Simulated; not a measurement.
Method: DFT PBE, scalar-relativistic, plane waves, PAW. Settings: cutoff 420 eV, Γ-centred meshes spaced at most about 0.3 Å⁻¹, and about 0.25 Å⁻¹ or finer for metals (2π included), Gaussian smearing. No spin polarisation.

Each guess is relaxed in cell and atoms at zero pressure, on a coarse mesh first where it starts far from rest and then on a converged one. The steps can't lower the symmetry of the start, but it can rise. Energies are static (0 K, no zero-point motion).

Two unrelaxed guesses for Zr2OF2:

Guess 1.

```
Zr O F
1.0
     3.45117    0.00000    0.00000
    -1.72558    2.98880    0.00000
     0.00000    0.00000    6.04082
Zr O F
2 1 2
Direct
  0.33333 0.66667 0.62000
  0.66667 0.33333 0.38000
  0.00000 0.00000 0.00000
  0.33333 0.66667 0.29000
  0.66667 0.33333 0.71000
```

Guess 2.

```
Zr O F
1.0
     3.67587    0.00000    0.00000
    -1.83794    3.18340    0.00000
     0.00000    0.00000    6.39503
Zr O F
2 1 2
Direct
  0.66667 0.33333 0.22640
  0.66667 0.33333 0.77360
  0.00000 0.00000 0.50000
  0.00000 0.00000 0.00000
  0.33333 0.66667 0.50000
```

Question: Do they relax into the same structure? If not, which is lower?

Answer: No. Guess 1 ends lower, by 0.94 eV/atom. Guess 1: P-3m1 at 12.5 Å³/atom → P-3m1 at 14.4 Å³/atom; Guess 2: P-6m2 at 15.0 Å³/atom → P-6m2 at 13.2 Å³/atom. Counting F or O atoms around Zr (for each partner element, those within 1.25 times its shortest distance or 1.15 times the sum of covalent radii, where it is the nearest in units of that sum or under 1.3), the end of guess 1 has Zr 6 and the end of guess 2 has Zr 9. End of guess 1. Conventional cell: a = 3.366 Å, c = 7.362 Å. Zr is surrounded by 3 O at 2.25 Å, 3 F at 2.32 Å and 3 Zr at 2.98 Å; around O lie 6 Zr at 2.25 Å; F is surrounded by 3 Zr at 2.32 Å. End of guess 2. Conventional cell: a = 3.712 Å, c = 5.520 Å. Zr is surrounded by 6 F at 2.51–2.59 Å, 3 O at 2.51 Å, 1 Zr at 2.62 Å and 1 Zr at 2.90 Å; O has 3 F at 2.14 Å, 6 Zr at 2.51 Å and 2 F at 2.76 Å; F on its first site is surrounded by 6 Zr at 2.59 Å and 2 O at 2.76 Å; 1 more site not described.

Cells without such a test can be saddle points. Shaken at random and relaxed again, the end of guess 1 came back. Neither end is the lowest form computed: that has space group P3m1 (No. 156) and lies 243 meV/atom below the better end. No dispersion correction is applied, so the spacing and binding between layers, chains or molecules are poorly described (P-3m1), and this can change margins and order among such cells. Some structure types and database cells were kept out of the candidates from the start, so a known form may be missing.
